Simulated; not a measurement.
**Structure optimisation: platinum, dhcp**

The calculation used DFT, revPBE, plane waves (420 eV) with PAW, scalar-relativistic. (PAW data from PBE, frozen cores regenerated.)

k-point mesh 13×13×4, Fermi-Dirac smearing 0.1 eV, no spin polarisation. Cell and atoms relax.

Starting structure:

```yaml
crystal:
  lattice:
    - [2.7740467412, 0.0, 0.0]
    - [-1.3870233706, 2.4023949491, 0.0]
    - [0.0, 0.0, 9.0600366567]
  atoms:
    - { symbol: Pt, position: [0.0, 0.0, 0.0] }
    - { symbol: Pt, position: [0.0, 0.0, 0.5] }
    - { symbol: Pt, position: [0.3333333333, 0.6666666667, 0.25] }
    - { symbol: Pt, position: [0.6666666667, 0.3333333333, 0.75] }
hamiltonian:
  xc: revpbe
  pseudopotentials:
    kind: paw
    paw:
      Pt: "pseudopotentials/Pt.paw"
basis:
  ecutwfc: 420
  fft_grid_basis: typed
kpoints:
  mp_grid: { grid: [13, 13, 4], shift: [0, 0, 0] }
magnetization:
  spin_polarized: false
scf:
  occupations: { method: fermi_dirac, width: 0.1 }
relax:
  max_steps: 60
  f_tol: 0.01
  cell: {}
```

What cell does the relaxation end in?

P6_3/mmc with a = 2.802 Å, c = 9.359 Å (c/a = 3.340); 15.91 Å³ per atom against 15.09 at the start (5.4 %).

How much energy does the relaxation gain?

35.4 meV per atom.

Time and hardware: the revPBE relaxation behind this (4 atoms in its input) needed 22 s (wall time) on 2 threads (processor not recorded). The program was a development build.
